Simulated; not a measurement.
Relaxation path: RbLuSe2

DFT, PBE, all-electron LAPW, non-relativistic; a Γ-centred 7×7×7 k mesh, Fermi–Dirac smearing of 0.02 eV, no spin polarisation. The run relaxes cell and atoms at a target pressure of 0 GPa.

Command: `dft run input.yaml --threads 2 --pin off --max-ram 6144MiB --backend cpu --events-out ev --progress --plain --runs-dir out` It took 2.5 min on 2 threads of Arm Neoverse V2 (shared host), peak memory 0.9 GiB.

```yaml
crystal:
  lattice:
    - [2.0847375769, 1.2036238012, 7.9776136674]
    - [-2.0847375769, 1.2036238012, 7.9776136674]
    - [0.0, -2.4072476024, 7.9776136674]
  atoms:
    - { symbol: Rb, position: [0.0, 0.0, 0.0] }
    - { symbol: Lu, position: [0.5, 0.5, 0.5] }
    - { symbol: Se, position: [0.2308250659, 0.2308250659, 0.2308250659] }
    - { symbol: Se, position: [0.7691749341, 0.7691749341, 0.7691749341] }
kpoints:
  mp_grid: { grid: [7, 7, 7] }
scf:
  occupations: { method: fermi_dirac, width: 0.02 }
hamiltonian:
  xc: pbe
  pseudopotentials:
    kind: all_electron
    lapw: { basis_error: 0.0005 }
    relativity: none
output:
  forces: true
  stress: true
  eigenvalues: true
relax:
  f_tol: 0.005
  max_steps: 20
  cell: {}
```

Each step lists its free energy a cell above the last geometry, the pressure, the cell vectors (Å), and Cartesian positions (Å) with forces (eV/Å).

The first step:

```
step 1  dF = 21.23 meV  P = 1.57 GPa
  cell 2.0847 1.2036 7.9776  -2.0847 1.2036 7.9776  0.0000 -2.4072 7.9776
  Rb 0.0000 0.0000 0.0000   0.0000 0.0000 0.0000
  Lu 0.0000 0.0000 11.9664   0.0000 0.0000 0.0000
  Se 0.0000 0.0000 5.5243   0.0000 0.0000 0.2423
  Se 0.0000 0.0000 18.4085   0.0000 0.0000 -0.2423
```

The symmetry of the start is kept and no stability test is made, so the end need not be the stable phase.

**Question.** Where does the relaxation end, and by which steps?

**Answer.** After 4 geometries, with conventional a, b, c = 4.224, 4.224, 24.030 Å, at 30.946 Å³/atom (+3.06 % against the start) in space group R-3m, with a shortest distance of 2.892 Å. The further steps:
```
step 2  dF = 16.71 meV  P = -0.82 GPa
  cell 2.1140 1.2205 8.0604  -2.1140 1.2205 8.0604  0.0000 -2.4410 8.0604
  Rb 0.0000 0.0000 0.0000   0.0000 0.0000 0.0000
  Lu 0.0000 0.0000 12.0905   0.0000 0.0000 0.0000
  Se 0.0000 0.0000 5.6346   0.0000 0.0000 -0.3344
  Se 0.0000 0.0000 18.5465   0.0000 0.0000 0.3344
step 3  dF = 0.23 meV  P = -0.09 GPa
  cell 2.1160 1.2217 7.9996  -2.1160 1.2217 7.9996  0.0000 -2.4433 7.9996
  Rb 0.0000 0.0000 0.0000   0.0000 0.0000 0.0000
  Lu 0.0000 0.0000 11.9995   0.0000 0.0000 0.0000
  Se 0.0000 0.0000 5.5503   0.0000 0.0000 0.0031
  Se 0.0000 0.0000 18.4486   0.0000 0.0000 -0.0031
step 4  dF = 0.00 meV  P = 0.00 GPa
  cell 2.1121 1.2194 8.0101  -2.1121 1.2194 8.0101  0.0000 -2.4389 8.0101
  Rb 0.0000 0.0000 0.0000   0.0000 0.0000 0.0000
  Lu 0.0000 0.0000 12.0151   0.0000 0.0000 0.0000
  Se 0.0000 0.0000 5.5590   0.0000 0.0000 0.0015
  Se 0.0000 0.0000 18.4713   0.0000 0.0000 -0.0015
step 5  dF = 0.00 meV  P = 0.00 GPa  (same geometry on a basis chosen anew; earlier energies don't compare to the last digit)
  cell 2.1121 1.2194 8.0101  -2.1121 1.2194 8.0101  0.0000 -2.4389 8.0101
  Rb 0.0000 0.0000 0.0000   0.0000 0.0000 0.0000
  Lu 0.0000 0.0000 12.0151   0.0000 0.0000 0.0000
  Se 0.0000 0.0000 5.5590   0.0000 0.0000 0.0015
  Se 0.0000 0.0000 18.4713   0.0000 0.0000 -0.0015
```
